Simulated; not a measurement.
**La3NbO7: ¹³⁹La NMR of the central transition**

Cell: a structure deposited in the COD whose atoms were relaxed with PBE, the cell held.

Space group Cmcm (No. 63); a = 11.1670, b = 7.6290, c = 7.7530 Å.

| site | Wyckoff | site symmetry | x | y | z |
| --- | --- | --- | --- | --- | --- |
| La1 | 4a | 2/m.. | 0.0000 | 0.0000 | 0.0000 |
| La3 | 8g | ..m | 0.7266 | 0.7974 | 0.2500 |
| Nb | 4b | 2/m.. | 0.5000 | 0.0000 | 0.0000 |
| O9 | 16h | 1 | 0.6249 | 0.8149 | 0.9661 |
| O17 | 4c | m2m | 0.5000 | 0.9354 | 0.2500 |
| O19 | 8g | ..m | 0.1304 | 0.0242 | 0.2500 |

One atom of each set is listed; the run and its k-mesh use a cell of 22 atoms with edges of 6.76, 6.76, 7.75 Å.

Level of theory: DFT, r2SCAN, plane waves and PAW, scalar-relativistic, 500 eV cutoff, Γ-centred 4×4×3 k-points, Fermi–Dirac smearing 0.02 eV.

¹³⁹La has I = 7/2 and Q = 206.0 mb (Pyykkö 2018); at 16.4 T its Larmor frequency is ν₀ = 99.4 MHz (from the bare nuclear moment; shielding lowers the observed one by a per cent or two). Only the quadrupole interaction is simulated: positions count from each site's isotropic chemical shift, and shift anisotropy, dipolar and J coupling are left out.

Task: Simulate the second-order pattern (static powder, Gaussian broadening 70 kHz) of site La1 (8 O at 2.43–2.79 Å).

Result: The calculation gives C_Q = -106 MHz and η = 0.93, so ν_Q = 7.54 MHz and the centre of gravity lies at -3711 ppm (-369 kHz).

| offset (kHz) | height |
| --- | --- |
| -2013.1 | 0 |
| -1912.9 | 1 |
| -1812.7 | 19 |
| -1712.6 | 25 |
| -1612.4 | 26 |
| -1512.2 | 27 |
| -1412.0 | 28 |
| -1311.9 | 29 |
| -1211.7 | 30 |
| -1111.5 | 32 |
| -1011.4 | 33 |
| -911.2 | 35 |
| -811.0 | 37 |
| -710.9 | 40 |
| -610.7 | 43 |
| -510.5 | 46 |
| -410.3 | 51 |
| -310.2 | 57 |
| -210.0 | 67 |
| -109.8 | 88 |
| -9.7 | 100 |
| 90.5 | 97 |
| 190.7 | 68 |
| 290.9 | 36 |
| 391.0 | 29 |
| 491.2 | 27 |
| 591.4 | 25 |
| 691.5 | 24 |
| 791.7 | 22 |
| 891.9 | 16 |
| 992.0 | 1 |
| 1092.2 | 0 |

Without spin–orbit coupling (the program notes it for La) the gradients can shift by some per cent, and by up to a factor of two, as the program warns. The database positions were far from equilibrium, so the relaxed structure may not be the compound's real one.

Hardware: 1 thread of Arm Neoverse V1 (aarch64; 8 cores open to the job, memory cap 3.0 GiB, no GPU), a shared host with a load of 0.3 a core. Wall time 2.2 min, CPU time 2.2 min, peak memory 1.5 GiB.
